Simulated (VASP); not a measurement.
Crystal: AlB3P4.

```
Al B P
1.0
    -2.44945    2.44945    4.84720
     2.44945   -2.44945    4.84720
     2.44945    2.44945   -4.84720
Al B P
1 3 4
Direct
  0.00000 0.00000 0.00000
  0.50000 0.50000 0.00000
  0.75000 0.25000 0.50000
  0.25000 0.75000 0.50000
  0.12109 0.63385 0.00000
  0.63385 0.12109 0.00000
  0.87891 0.87891 0.51276
  0.36615 0.36615 0.48724
```

The cell was built by a generator and needn't be a form met in nature.

```yaml
Program: VASP 6.6.1
Task: relaxation of cell and atoms
Functional: PBE
Potentials_or_basis: VASP PAW PBE potentials, release 64 (Al, B, P)
Cutoff: 520 eV
k_mesh: 4 × 4 × 4
Occupations: gaussian, width 0.15 eV
Spin: no spin polarisation
```

At the start: pressure 2.3 GPa; volume 14.54 Å³/atom.

Task: Where does the relaxation end?

Result: Over 6 steps the energy falls by 387.1 meV/atom and the volume is 13.80 Å³/atom (-5.1 %); space group I-42m (No. 121, to 0.05 Å).

The path:
```tsv
step	energy change (eV)	largest force (eV/Å)	pressure (GPa)	volume (Å³)
1	0.0000	6.4865	2.32	116.33
2	-2.5851	1.4434	-9.72	119.90
3	-2.8013	0.6709	-8.34	119.02
4	-3.0465	0.2701	4.15	107.08
5	-3.0869	0.3342	0.30	110.13
6	-3.0969	0.0124	0.12	110.36
```

Final structure:
```
Al B P
1.0
    -2.40143    2.40143    4.78446
     2.40143   -2.40143    4.78446
     2.40143    2.40143   -4.78446
Al B P
1 3 4
Direct
  0.00000 0.00000 0.00000
  0.50000 0.50000 0.00000
  0.75000 0.25000 0.50000
  0.25000 0.75000 0.50000
  0.14268 0.58824 0.00000
  0.58824 0.14268 0.00000
  0.85732 0.85732 0.44555
  0.41176 0.41176 0.55445
```

Caveat: the k mesh is coarse (spacing up to 0.45 Å⁻¹), so the values aren't converged.

Run time: the PBE cell relaxation behind this (8 atoms in its input) took 48 s of wall time on 4 MPI ranks of Intel Xeon Platinum 8488C (Sapphire Rapids). The command was `mpirun -np 4 vasp_std > vasp.out`. The host was shared with other jobs.
